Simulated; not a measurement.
What a trial cell of TlAsF₆ relaxes into

Level of theory: DFT PBE, scalar-relativistic, plane waves, PAW. Cutoff 420 eV, Γ-centred k mesh, Gaussian smearing, no spin polarisation in the final step.

TlAsF₆ was placed on the sites of a reported ZrTiF6 cell (Fm-3m, No. 225), with As in place of Zr, Tl in place of Ti, at a guessed volume.

```xyz
8
Lattice="0.0000 4.1049 4.1049 4.1049 0.0000 4.1049 4.1049 4.1049 0.0000" Properties=species:S:1:pos:R:3 pbc="T T T"
Tl    4.1049    4.1049    4.1049
As    0.0000    0.0000    0.0000
F     4.1049    4.1049    1.9965
F     4.1049    4.1049    6.2134
F     1.9965    4.1049    4.1049
F     6.2134    4.1049    4.1049
F     4.1049    1.9965    4.1049
F     4.1049    6.2134    4.1049
```

Steps on the 4×4×4 mesh (8 atoms). 6 of 8 steps are shown, and the free energy counts from the last. Trial steps that were taken back and renewals of the plane-wave basis can be among the rows.

```tsv
step	ΔF (meV/atom)	V (Å³/atom)	P (GPa)	largest force component (eV/Å)
1	60.8	17.29	9.53	0.738
2	11.5	18.86	0.15	0.179
3	11.1	18.92	-0.15	0.127
4	10.1	18.77	0.77	0.005
6	1.2	18.86	1.18	0.004
8	0.0	19.13	0.15	0.019
```

A final relaxation ran on a 8×8×8 mesh. The relaxed crystal, Fm-3m (No. 225):

Space group Fm-3m (No. 225). a = 8.496 Å, b = 8.496 Å, c = 8.496 Å, α = 90.00°, β = 90.00°, γ = 90.00°
```json
{"atom": "Tl", "site": "4b", "symmetry": "m-3m", "x": "0.5000", "y": "0.0000", "z": "0.0000"}
{"atom": "As", "site": "4a", "symmetry": "m-3m", "x": "0.0000", "y": "0.0000", "z": "0.0000"}
{"atom": "F", "site": "24e", "symmetry": "4m.m", "x": "0.5000", "y": "0.0000", "z": "0.7361"}
```

```json
{
 "Volume per atom": "19.16 Å³",
 "Density": "4.26 g/cm³",
 "Energy over the elements": "-1.868 eV/atom",
 "Gap on the 8×8×8 mesh": "0.31 eV"
}
```

Energies over the elements count from the elements' standard structures at the same level (F₂ as a molecule), with no empirical corrections.

The final run used a 8×8×8 mesh on its 8-atom cell and 0.02 eV smearing. Spin–orbit coupling is left out.

A structure relaxed within its symmetry needn't be a true minimum.

Cost: 3 runs of about 1.1 core-minutes in all, on Arm Neoverse V1 (shared hosts).